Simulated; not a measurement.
An input:

```yaml
crystal:
  lattice:
    - [-1.6259758658, 1.6966774158, 1.2446596897]
    - [1.6966774158, -1.6259758658, 1.2446596897]
    - [2.8311840201, 2.8311840201, -1.1151696713]
  atoms:
    - { symbol: Ni, position: [0.0077243026, 0.9922756974, 0.0], spin: 0.762 }
    - { symbol: Ni, position: [0.7422756974, 0.2577243026, 0.5], spin: 0.762 }
hamiltonian:
  xc: r2scan
  pseudopotentials:
    kind: paw
    paw:
      Ni: "pseudopotentials/Ni.paw"
basis:
  ecutwfc: 500
  fft_grid_basis: typed
kpoints:
  mp_grid: { grid: [17, 17, 9], shift: [0, 0, 0] }
magnetization:
  spin_polarized: true
scf:
  occupations: { method: fermi_dirac, width: 0.05 }
  lower_state_search: "off"
output:
  stress: true
  write_density: true
  write_potential: true
  elf: true
  volumetric_format: npy
```

Terminal output

```
Engine: dft, x86_64-unknown-linux-gnu
Pseudopotentials: kind: paw
Pseudopotential: Ni, paw, valence charge 18, recommended cutoff 500 eV (meta_gga) 
Functional definition: r2SCAN
  parameter k0 = 0.174
  parameter k1 = 0.065
  parameter a1 = 4.9479
  exchange = r2scan_x(k0 = k0, k1 = k1, a1 = a1)
  correlation = r2scan_c
Crystal: 2 atoms, lattice volume = 23.679 Å³
Basis set: ecut = 500 eV, 607 PW (Γ), exchange–correlation on 80×80×128 points (64 copies of the dense FFT grid, shifted against one another)
Bands: 23, of which v1, the nominal top of the filled ones, is band 18 counted from 1 (17 counted from 0)
Symmetry: 4 space group operations
Space group: C2/c (ITA 15), of the structure as read, at distance tolerance 2.9e-5 Å
Magnetic group: BNS 15.85 (UNI 92), of the structure as read, at distance tolerance 2.9e-5 Å
k-points: 693 of 2601
Non-local potential: Ni, projectors of the file, l = 0: 3, l = 1: 2, l = 2: 3, l = 3: 1
PAW form: soft (Blöchl's): semilocal exchange-correlation on the pseudo side does not see the compensation charge
PAW frozen core: Ni, regenerated for the run's functional (the file was generated under x = pbe(κ = 0.804, μ = 0.2195149727645171), c = pbe(β = 0.06672455060314922))
PAW one-centre angular grid: Ni, 590 points (default); XC on 160 Gauss nodes
Initial density: superposition of atomic densities (chi_scale 0.1, normalization cell)
Starting moments: Σ|m| = 1.524 μB on 2 of 2 sites
Initial wavefunctions: pseudopotential atomic-orbital guess
Functional: x = r2scan, c = r2scan; τ floored in thin density (d = 2e-4 eV/Å³)
iter 1 solved again at ethr=2.06e-3 eV; its pass at ethr=3.10e-3 eV (dr2=7.42e-1 eV) is discarded
SCF iter   1: F=-11689.784861 eV  HF=-11689.993375 eV  |F-HF|=2.09e-1  |Δ(HF+E_count)|=         —  Δρ=4.66e-2 (↑4.66e-2 ↓3.19e-2)  dr2=7.41e-1  dr2_τ=1.23e-2  dr2_m=3.02e-2  M=1.329 μB ∫|m|=1.412 μB  β_m=0.30  ethr=2.06e-3  ⟨swp⟩=1.0  Hψ=176710  notcnv=0
SCF iter   2: F=-11690.113569 eV  HF=-11690.102436 eV  |F-HF|=1.11e-2  |Δ(HF+E_count)|=   1.09e-1  Δρ=2.55e-2 (↑2.55e-2 ↓1.22e-2)  dr2=1.39e-1  dr2_τ=2.39e-3  dr2_m=3.10e-2  M=1.364 μB ∫|m|=1.479 μB  β_m=1.00  ethr=2.06e-3  ⟨swp⟩=3.7  Hψ=60819  notcnv=0  κ⁻¹=1.0e0(r=1)
SCF iter   3: F=-11690.152569 eV  HF=-11690.120271 eV  |F-HF|=3.23e-2  |Δ(HF+E_count)|=   1.78e-2  Δρ=1.17e-2 (↑1.17e-2 ↓5.12e-3)  dr2=2.57e-2  dr2_τ=4.39e-4  dr2_m=8.01e-3  M=1.360 μB ∫|m|=1.577 μB  β_m=1.00  ethr=3.85e-4  ⟨swp⟩=2.5  Hψ=60529  notcnv=0  defer=4  κ⁻¹=3.1e-3(r=2)
SCF iter   4: F=-11690.160376 eV  HF=-11690.112496 eV  |F-HF|=4.79e-2  |Δ(HF+E_count)|=   7.77e-3  Δρ=5.82e-3 (↑2.32e-3 ↓5.82e-3)  dr2=1.43e-3  dr2_τ=2.69e-5  dr2_m=2.93e-3  M=1.379 μB ∫|m|=1.634 μB  β_m=1.00  ethr=7.13e-5  ⟨swp⟩=2.0  Hψ=57676  notcnv=0  defer=57  κ⁻¹=2.5e-4(r=3)
SCF iter   5: F=-11690.164537 eV  HF=-11690.129847 eV  |F-HF|=3.47e-2  |Δ(HF+E_count)|=   1.74e-2  Δρ=3.42e-3 (↑1.87e-3 ↓3.42e-3)  dr2=2.91e-4  dr2_τ=7.12e-6  dr2_m=1.43e-3  M=1.398 μB ∫|m|=1.670 μB  β_m=1.00  ethr=3.98e-6  ⟨swp⟩=2.1  Hψ=69932  notcnv=0  defer=101  κ⁻¹=3.2e-5(r=4)
SCF iter   6: F=-11690.166428 eV  HF=-11690.140425 eV  |F-HF|=2.60e-2  |Δ(HF+E_count)|=   1.06e-2  Δρ=3.32e-3 (↑8.82e-4 ↓3.32e-3)  dr2=9.01e-4  dr2_τ=4.45e-6  dr2_m=8.57e-4  M=1.416 μB ∫|m|=1.698 μB  β_m=1.00  ethr=8.09e-7  ⟨swp⟩=2.0  Hψ=62426  notcnv=0  defer=101  κ⁻¹=8.0e-6(r=5)
SCF iter   7: F=-11690.167255 eV  HF=-11690.148077 eV  |F-HF|=1.92e-2  |Δ(HF+E_count)|=   7.65e-3  Δρ=4.24e-3 (↑1.16e-3 ↓4.24e-3)  dr2=3.31e-3  dr2_τ=1.04e-5  dr2_m=6.28e-4  M=1.432 μB ∫|m|=1.722 μB  β_m=1.20  ethr=8.09e-7  ⟨swp⟩=2.2  Hψ=60853  notcnv=0  defer=101
Mixer restart at iter 7: flushing history
spin-set hold released at iteration 7 (site moments contracting): the magnetisation degrees of freedom join the quasi-Newton model from the next iteration; the mixer history was flushed
SCF iter   8: F=-11690.168712 eV  HF=-11690.153667 eV  |F-HF|=1.50e-2  |Δ(HF+E_count)|=   5.59e-3  Δρ=1.62e-3 (↑7.93e-4 ↓1.62e-3)  dr2=2.49e-4  dr2_τ=8.05e-6  dr2_m=1.42e-4  M=1.441 μB ∫|m|=1.738 μB  β_m=1.20  ethr=8.09e-7  ⟨swp⟩=2.0  Hψ=65675  notcnv=0  defer=101  κ⁻¹=1.0e0(r=1)
Error: SIGTERM received: cancelled by the caller after 8 completed SCF iterations
```

The run was cut off at its time limit.

The r2SCAN equation of state behind this (2 atoms in its input) was stopped at its time limit after 96 s of wall time on one thread of Intel Xeon Platinum 8259CL (Skylake/Cascade Lake). Command: `dft run input.yaml --threads 1 --pin off --max-ram 3584MiB --backend cpu --events-out ev --progress --plain --runs-dir out`. The host was shared with other jobs. The program was a development build.
